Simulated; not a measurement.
# TePb$_{3}$Se$_{2}$ (C2/c) at 2 levels of theory

One geometry, relaxed with PBE; plane waves with PAW potentials, scalar-relativistic. No spin polarisation. Gaps are the least over mesh and band path; pressure is positive in compression.

```cif
data_structure
_symmetry_space_group_name_H-M 'C2/c'
_symmetry_Int_Tables_number 15
_cell_length_a 10.1728
_cell_length_b 12.9103
_cell_length_c 6.3822
_cell_angle_alpha 90.000
_cell_angle_beta 110.704
_cell_angle_gamma 90.000
_cell_volume 784.07
loop_
_atom_site_label
_atom_site_type_symbol
_atom_site_symmetry_multiplicity
_atom_site_Wyckoff_symbol
_atom_site_fract_x
_atom_site_fract_y
_atom_site_fract_z
_atom_site_occupancy
Te1 Te 4 e 0.50000 0.63628 0.75000 1
Pb1 Pb 8 f 0.65498 0.88713 0.08899 1
Pb2 Pb 4 e 0.50000 0.39895 0.75000 1
Se1 Se 8 f 0.67151 0.10708 0.07403 1
```

```tsv
level	cutoff (eV)	k mesh	gap (eV)	pressure (GPa)
PBE	420	4×4×6	0.95	0.0
```

Question: What comes out on the same cell with r2SCAN?

Answer:
```csv
level,cutoff (eV),k mesh,gap (eV),pressure (GPa)
r2SCAN,500,4×4×6,1.20,-0.9
```

Spin-orbit coupling matters for the bands of heavy elements and is left out. The cell holds layers, chains or molecules and no dispersion correction was added, so their binding is poorly described.

The structure comes from a generated guess; another structure or a mixture of phases may lie lower.

Wall time of the runs with 12 atoms in the input, where recorded: PBE single point, 2.3 min on 4 threads of Intel Xeon Platinum 8259CL (Skylake/Cascade Lake); r2SCAN single point, 3 min on 4 threads of AMD EPYC 7B13 (Zen 3); PBE cell relaxation, 3.7 min on 4 threads of Intel Xeon Platinum 8259CL (Skylake/Cascade Lake). Each time covers all that its run computed. The hosts were shared, so the times are rough. The program was a development build.
